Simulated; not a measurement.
# An added Na started as a split pair with a Hf atom in cubic perovskite SrHfO3, 41 atoms, charge +1

All numbers come from an electronic-structure code (PAW, plane waves, no spin–orbit coupling) at the single k point (¼, ¼, ¼) without its symmetry partners. The atoms were relaxed with PBEsol in a fixed cell; other functionals are single points on those atoms unless said otherwise. The valence top and gap of the host come from its small cell on a dense mesh, with the band extrema sought between the mesh points, lined up by the mean potential, PBEsol gap 3.72 eV, HSE06 gap 5.38 eV. The charge correction uses an assumed dielectric constant of 26.

Cell: a = 8.211 Å, b = 8.211 Å, c = 8.211 Å, α = 90.00°, β = 90.00°, γ = 90.00°.

Nearest atoms after relaxation, from the placed atom (for vacancies from the middle of the vacant sites): O at 2.15 Å, O at 2.15 Å, O at 2.20 Å, O at 2.30 Å, Sr at 2.41 Å, Sr at 2.69 Å, O at 2.71 Å, O at 2.71 Å.

Chemical potentials μ are those of reference phases of the elements at zero temperature by the same functional (the usual solids, diamond for C, grey Sn, and the molecules H2, N2, O2, F2, Cl2, Br2 and S8).

| functional | E(defect) − E(host) − Σ nμ + q·E_VBM (eV) | monopole (eV) | alignment (eV) | formation energy at E_F = VBM (eV) | moment (μB) | wall time, shared host |
| --- | --- | --- | --- | --- | --- | --- |
| PBEsol | -1.87 | 0.10 | -0.07 | -1.84 | 0 (no spin) | 17 s on NVIDIA GB300 (relaxation) |
| HSE06 | -2.51 | 0.10 | -0.07 | -2.48 | 0 (no spin) | 14 s on NVIDIA GB300 |

Q: How does the monopole term follow by hand for this cubic cell?

A: q²·α·e²/(4πε₀)/(2εL) with the Madelung constant α = 2.837 and e²/4πε₀ = 14.40 eV·Å: 1 × 2.837 × 14.40 / (2 × 26 × 8.211) = 0.10 eV.

HSE06 one-electron levels near the gap (the ten most localised at most), from the host's valence top, not corrected for the charge's images:

| level (eV) | spin | filling | atoms sharing it | element of the atom with most weight |
| --- | --- | --- | --- | --- |
| -0.28 | both | 2.00 | 20.6 | spread |
| -0.22 | both | 2.00 | 20.1 | spread |
| -0.19 | both | 2.00 | 14.7 | spread |

All elements are taken at their own reference at once; growth conditions shift these energies, within the limits that competing phases set.

The ideal cubic host may itself distort, and that gain is in these energies.

One k point and a cell of this size can leave errors of several tenths of an eV in such numbers.
